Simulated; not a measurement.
ScCl3 (P6/mmm) at 3 levels of theory

One geometry, relaxed with PBE; plane waves with PAW potentials, scalar-relativistic. No spin polarisation. Gaps are the least over mesh and band path; pressure is positive in compression.

Space group P6/mmm (No. 191). a = 9.585 Å, b = 9.585 Å, c = 4.991 Å, α = 90.00°, β = 90.00°, γ = 120.00°
| atom | site | symmetry | x | y | z |
| --- | --- | --- | --- | --- | --- |
| Sc | 3f | mmm | 0.5000 | 0.0000 | 0.0000 |
| Cl | 3g | mmm | 0.5000 | 0.0000 | 0.5000 |
| Cl | 6l | mm2 | 0.5859 | 0.7930 | 0.0000 |

```tsv
level	cutoff (eV)	k mesh	gap (eV)	pressure (GPa)
PBE	420	3×3×6	2.67	0.0
```

What comes out on the same cell with r2SCAN, LDA?

```
 level  cutoff (eV)  k mesh  gap (eV)  pressure (GPa)
r2SCAN          500   3×3×6      3.08            -0.6
   LDA          420   3×3×6      2.51            -3.0
```

It was reached by relaxing an invented guess, and it needn't be the stable form of this composition.

Time and hardware: 4 of the runs behind this (inputs of 12 atoms) took 14 to 81 s of wall time each, on 4 threads of Arm Neoverse V1. The hosts were shared, so the times are rough. The program was a development build.
